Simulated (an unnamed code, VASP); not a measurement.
**Two plane-wave programs on AlAs**

Contents of INCAR:

```
  PREC = Accurate
  ENCUT = 520
  EDIFF = 1E-7
  ISMEAR = 0
  SIGMA = 0.01
  LREAL = F
  LASPH = T
  NELM = 100
  ALGO = Normal
  ISIF = 2
  LWAVE = F
  LCHARG = T
  GGA = CA
  LELF = T
  LVHAR = T
  NBANDS = 16
```

The input KPOINTS:

```
Automatic mesh
0
Gamma
  6 6 4
```

Contents of POSCAR:

```
AlAs
1.0
    4.0069800254      0.0000000000      0.0000000000
   -2.0034900127      3.4701464945      0.0000000000
    0.0000000000      0.0000000000      6.5841379821
Al As
2 2
Direct
    0.3333333333      0.6666666667      0.0002552169
    0.6666666667      0.3333333333      0.5002552169
    0.3333333333      0.6666666667      0.3747447831
    0.6666666667      0.3333333333      0.8747447831
```

Input for the unnamed code:

```yaml
crystal:
  lattice:
    - [4.0069800254, 0.0, 0.0]
    - [-2.0034900127, 3.4701464945, 0.0]
    - [0.0, 0.0, 6.5841379821]
  atoms:
    - { symbol: Al, position: [0.3333333333, 0.6666666667, 0.0002552169] }
    - { symbol: Al, position: [0.6666666667, 0.3333333333, 0.5002552169] }
    - { symbol: As, position: [0.3333333333, 0.6666666667, 0.3747447831] }
    - { symbol: As, position: [0.6666666667, 0.3333333333, 0.8747447831] }
kpoints:
  mp_grid: { grid: [6, 6, 4] }
hamiltonian:
  xc: lda
scf:
  occupations: { method: fixed }
output:
  optics: { e_range: [0, 13], de: 0.05, sigma: 0.1 }
```

Alike in both runs: task single point; functional LDA; k mesh 6 × 6 × 4; no spin polarisation.

|  | VASP | unnamed code |
| --- | --- | --- |
| version | VASP 6.6.1 | unnamed code |
| potentials or method | VASP PAW LDA potentials, release 64 (Al, As) | plane waves, PAW |
| plane-wave cutoff (eV) | 520 | 420 |
| occupations | gaussian, width 0.01 eV | fixed |
| valence electrons in the cell | 16 | 36 |

|  | VASP | unnamed code | unnamed code less VASP |
| --- | --- | --- | --- |
| gap on the k mesh at the Fermi level (eV) | 1.64 | 1.65 | +0.009 |

The two sets of potentials don't hold the same shells in valence.

A k mesh can miss the band edges. A hybrid or GW would open this gap; LDA tends to underestimate it.

Run times:

- unnamed code: 16 s of wall time on 4 threads of an Arm Neoverse V1, started by `dft run input.yaml --threads 4 --pin off --max-ram 3686MiB --backend cpu --events-out ev --progress --plain --runs-dir out`.

Each run was timed once on a host shared with other jobs, which can slow it. A time includes anything else that the run computed. The unnamed code was a development build. These times show the scale of the cost.
